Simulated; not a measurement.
This Ta2Ru3 structure is the end of a relaxation. The cell was found from a structure generator's guess, not taken from experiment.

Method: DFT PBE, scalar-relativistic, plane waves, PAW. Cutoff 420 eV, Γ-centred mesh, Gaussian smearing, no spin polarisation.

```cif
data_structure
_symmetry_space_group_name_H-M 'P 1'
_symmetry_Int_Tables_number 1
_cell_length_a 11.6536
_cell_length_b 11.6536
_cell_length_c 11.6536
_cell_angle_alpha 13.815
_cell_angle_beta 13.815
_cell_angle_gamma 13.815
_cell_volume 78.52
loop_
_atom_site_label
_atom_site_type_symbol
_atom_site_fract_x
_atom_site_fract_y
_atom_site_fract_z
_atom_site_occupancy
Ta1 Ta 0.20438 0.20438 0.20438 1
Ta2 Ta 0.79562 0.79562 0.79562 1
Ru1 Ru 0.39530 0.39530 0.39530 1
Ru2 Ru 0.00000 0.00000 0.00000 1
Ru3 Ru 0.60470 0.60470 0.60470 1
```

The zero of energy is the elements' standard structures at the same level; no fitted shifts are applied.

Problem. What space group does it have?

Solution. R-3m (No. 166), with Ta and Ru ordered on fcc sites. Conventional cell: a = 2.803 Å, c = 34.622 Å. Around Ta lie 6 Ta at 2.80 Å, 3 Ru at 2.83 Å and 3 Ta at 3.07 Å; Ru on a site of symmetry 3m has 9 Ru at 2.69–2.80 Å and 3 Ta at 2.83 Å; around Ru on a site of symmetry -3m lie 12 Ru at 2.69–2.80 Å.

Problem. How far does it lie from the elements in energy?

Solution. +0.16 eV/atom. A positive value: parting into the elements would lower its energy.

Problem. Is it a metal?

Solution. Yes, bands cross the Fermi level on the 18×18×18 mesh.

The last run used an 18×18×18 mesh for its 5-atom cell and Gaussian smearing of 0.10 eV. These runs have no spin–orbit coupling, which can matter for Ta. A structure relaxed within its symmetry needn't be a true minimum.

Wall-clock times with 5 atoms in the input, where recorded: PBE single point (2 runs), 7.2 to 25 s each; PBE cell relaxation (2 runs), 57 s to 11 min each. They ran on 4 threads of AMD EPYC (Zen 3). Launch command: `dft run input.yaml --threads 4 --pin off --max-ram 8192MiB --backend cpu --events-out ev --progress --plain --runs-dir out`. This isn't a like-for-like benchmark. The hosts were shared with other jobs. The program was a development build.
